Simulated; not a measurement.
# Two states of Ni4Sb2NO8

```yaml
crystal:
  lattice:
    - [0.00446, 4.30776, 4.33861]
    - [4.32927, -0.00819, 4.35126]
    - [4.32722, 4.31837, -0.00615]
  atoms:
    - { symbol: Sb, position: [0.00745, 0.99051, 0.99795] }
    - { symbol: Sb, position: [0.24547, 0.24619, 0.24482] }
    - { symbol: O, position: [0.37220, 0.37872, 0.36697] }
    - { symbol: O, position: [0.38218, 0.87660, 0.86690] }
    - { symbol: O, position: [0.39986, 0.34936, 0.87916] }
    - { symbol: O, position: [0.86655, 0.38469, 0.87583] }
    - { symbol: O, position: [0.88321, 0.37702, 0.36423] }
    - { symbol: O, position: [0.86078, 0.87562, 0.88316] }
    - { symbol: O, position: [0.36424, 0.87558, 0.37656] }
    - { symbol: O, position: [0.87670, 0.86562, 0.38484] }
    - { symbol: Ni, position: [0.63142, 0.63027, 0.62364] }
    - { symbol: Ni, position: [0.12388, 0.62329, 0.63590] }
    - { symbol: Ni, position: [0.62843, 0.61817, 0.13250] }
    - { symbol: Ni, position: [0.62743, 0.11170, 0.62766] }
    - { symbol: N, position: [0.20022, 0.63666, 0.93669] }
```

Level: r2SCAN, with U = 3.95 eV and J = 0.82 eV on Ni d (all-electron-ortho-atomic projectors); 500 eV; 4×4×4 (shifted by 0.5, 0.5, 0.5 steps) mesh; fermi-dirac occupations (width 0.1 eV); the program, fixed geometry. The cell carries a charge of -2 e on a uniform background.

State A: Ni11 up, Ni12 up, Ni13 up, Ni14 down, N15 up (collinear spin). State B: Ni11 up, Ni12 up, Ni13 down, Ni14 down, N15 up (collinear spin).

Which state is lower, and how do they differ?

State A is lower by 2.3 meV an atom at zero smearing. So small a gap isn't resolved on this mesh where a state is a metal.

```json
{"state": "A", "free energy (meV/atom)": "0.0", "largest moment in a small sphere (μB)": "1.56", "net moment (μB/cell)": "3.84", "gap on mesh (eV)": "metal", "pressure (GPa)": "n/a", "largest force (eV/Å)": "8.91"}
{"state": "B", "free energy (meV/atom)": "2.3", "largest moment in a small sphere (μB)": "1.58", "net moment (μB/cell)": "0.57", "gap on mesh (eV)": "metal", "pressure (GPa)": "n/a", "largest force (eV/Å)": "8.77"}
```

Origin: a cell with a point defect, so it need not be a known compound. Caveats: another magnetic order, which this cell may not hold, can open a gap; the k mesh is coarse if the cell is a metal; atoms or cell far from equilibrium; charged cell with a uniform background.

Of two timed runs behind this (inputs of 15 atoms), the shorter took 4.7 min of wall time and the longer 4.9 min, on 2 threads (processor not recorded). Launch command: `dft run input.yaml --threads 2 --pin off --max-ram 5120MiB --backend cpu --events-out ev --progress --plain --runs-dir out`. The program was a development build.
